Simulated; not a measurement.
B4As3N as one 8-atom ordering (P-4m2) on the zincblende lattice: a relaxation of cell and atoms in a PAW code (r2SCAN). The starting cell comes from a relaxation with PBE.

```yaml
crystal:
  lattice:
    - [3.2219386908, 0.0, 0.0]
    - [0.0, 3.2219386908, 0.0]
    - [0.0, 0.0, 9.0690488694]
  atoms:
    - { symbol: "N", position: [0.0, 0.0, 0.0] }
    - { symbol: B, position: [0.0, 0.5, 0.9071003153] }
    - { symbol: As, position: [0.5, 0.5, 0.7708617324] }
    - { symbol: B, position: [0.5, 0.0, 0.635799373] }
    - { symbol: As, position: [0.0, 0.0, 0.5] }
    - { symbol: B, position: [0.0, 0.5, 0.364200627] }
    - { symbol: As, position: [0.5, 0.5, 0.2291382676] }
    - { symbol: B, position: [0.5, 0.0, 0.0928996847] }
kpoints:
  mp_grid: { grid: [8, 8, 4] }
hamiltonian:
  xc: r2scan
scf:
  occupations: { method: fermi_dirac, width: 0.02 }
relax:
  f_tol: 0.005
  cell: {}
output:
  write_density: true
  write_potential: true
  elf: true
  volumetric_format: npy
```

The trajectory has 5 recorded frames, each with positions in Å and forces in eV/Å. The last, and any step after a large change of cell, is solved on a basis re-selected at its cell; pressure is positive in compression.

Step 1: energy 0.0 meV/atom from step 1, largest force component 0.204 eV/Å, pressure -2.37 GPa
```xyz
8
Lattice="3.2219 0.0000 0.0000 0.0000 3.2219 0.0000 0.0000 0.0000 9.0690" Properties=species:S:1:pos:R:3:forces:R:3 pbc="T T T"
N     0.0000    0.0000    0.0000    0.0000    0.0000    0.0000
B     0.0000    1.6110    8.2265    0.0000    0.0000   -0.2043
As    1.6110    1.6110    6.9910    0.0000    0.0000    0.0196
B     1.6110    0.0000    5.7661    0.0000    0.0000    0.0051
As    0.0000    0.0000    4.5345    0.0000    0.0000    0.0000
B     0.0000    1.6110    3.3030    0.0000    0.0000   -0.0051
As    1.6110    1.6110    2.0781    0.0000    0.0000   -0.0196
B     1.6110    0.0000    0.8425    0.0000    0.0000    0.2043
```

Step 2: energy -1.3 meV/atom from step 1, largest force component 0.034 eV/Å, pressure -0.63 GPa
```xyz
8
Lattice="3.2134 0.0000 0.0000 0.0000 3.2134 0.0000 0.0000 0.0000 9.0281" Properties=species:S:1:pos:R:3:forces:R:3 pbc="T T T"
N     0.0000    0.0000    0.0000    0.0000    0.0000    0.0000
B     0.0000    1.6067    8.1815    0.0000    0.0000   -0.0152
As    1.6067    1.6067    6.9553    0.0000    0.0000    0.0341
B     1.6067    0.0000    5.7381    0.0000    0.0000   -0.0012
As    0.0000    0.0000    4.5140    0.0000    0.0000    0.0000
B     0.0000    1.6067    3.2900    0.0000    0.0000    0.0012
As    1.6067    1.6067    2.0728    0.0000    0.0000   -0.0341
B     1.6067    0.0000    0.8465    0.0000    0.0000    0.0152
```

Step 3: energy -1.4 meV/atom from step 1, largest force component 0.026 eV/Å, pressure +0.08 GPa
```xyz
8
Lattice="3.2082 0.0000 0.0000 0.0000 3.2082 0.0000 0.0000 0.0000 9.0180" Properties=species:S:1:pos:R:3:forces:R:3 pbc="T T T"
N     0.0000    0.0000    0.0000    0.0000    0.0000    0.0000
B     0.0000    1.6041    8.1744    0.0000    0.0000   -0.0051
As    1.6041    1.6041    6.9508    0.0000    0.0000   -0.0262
B     1.6041    0.0000    5.7332    0.0000    0.0000   -0.0033
As    0.0000    0.0000    4.5090    0.0000    0.0000    0.0000
B     0.0000    1.6041    3.2848    0.0000    0.0000    0.0033
As    1.6041    1.6041    2.0672    0.0000    0.0000    0.0262
B     1.6041    0.0000    0.8437    0.0000    0.0000    0.0051
```

Step 4: energy -1.4 meV/atom from step 1, largest force component 0.003 eV/Å, pressure +0.01 GPa
```xyz
8
Lattice="3.2089 0.0000 0.0000 0.0000 3.2089 0.0000 0.0000 0.0000 9.0188" Properties=species:S:1:pos:R:3:forces:R:3 pbc="T T T"
N     0.0000    0.0000    0.0000    0.0000    0.0000    0.0000
B     0.0000    1.6044    8.1739    0.0000    0.0000    0.0021
As    1.6044    1.6044    6.9496    0.0000    0.0000    0.0030
B     1.6044    0.0000    5.7327    0.0000    0.0000    0.0009
As    0.0000    0.0000    4.5094    0.0000    0.0000    0.0000
B     0.0000    1.6044    3.2861    0.0000    0.0000   -0.0009
As    1.6044    1.6044    2.0693    0.0000    0.0000   -0.0030
B     1.6044    0.0000    0.8449    0.0000    0.0000   -0.0021
```

Step 5: energy -1.4 meV/atom from step 1, largest force component 0.003 eV/Å, pressure +0.01 GPa
```xyz
8
Lattice="3.2089 0.0000 0.0000 0.0000 3.2089 0.0000 0.0000 0.0000 9.0188" Properties=species:S:1:pos:R:3:forces:R:3 pbc="T T T"
N     0.0000    0.0000    0.0000    0.0000    0.0000    0.0000
B     0.0000    1.6044    8.1739    0.0000    0.0000    0.0020
As    1.6044    1.6044    6.9496    0.0000    0.0000    0.0030
B     1.6044    0.0000    5.7327    0.0000    0.0000    0.0009
As    0.0000    0.0000    4.5094    0.0000    0.0000    0.0000
B     0.0000    1.6044    3.2861    0.0000    0.0000   -0.0009
As    1.6044    1.6044    2.0693    0.0000    0.0000   -0.0030
B     1.6044    0.0000    0.8449    0.0000    0.0000   -0.0020
```

The walk took 4 steps and changed the volume by -1.4 %. The last SCF, on a fresh basis, lies 1.4 meV an atom below the first. Final cell: space group P-4m2 (No. 115), tetragonal; conventional cell a = 3.209 Å, c = 9.019 Å, 11.61 Å³ an atom. Around N lie 4 B at 1.81 Å; around B lie 2 N at 1.81 Å and 2 As at 2.02 Å; around As lie 4 B at 2.01–2.02 Å; around B lie 4 As at 2.01–2.02 Å; around As lie 4 B at 2.02 Å.

Command: `dft run input.yaml --threads 4 --pin off --max-ram 6451MiB --backend cpu --events-out ev --progress --plain --runs-dir out`. Wall time 60 s on 4 threads of Intel(R) Xeon(R) Processor @ 2.50GHz (Skylake/Cascade Lake) (shared host); peak host memory 0.66 GiB.

Values at 0 K without nuclear motion; spin polarisation is off, and the phase may be a hypothetical one.
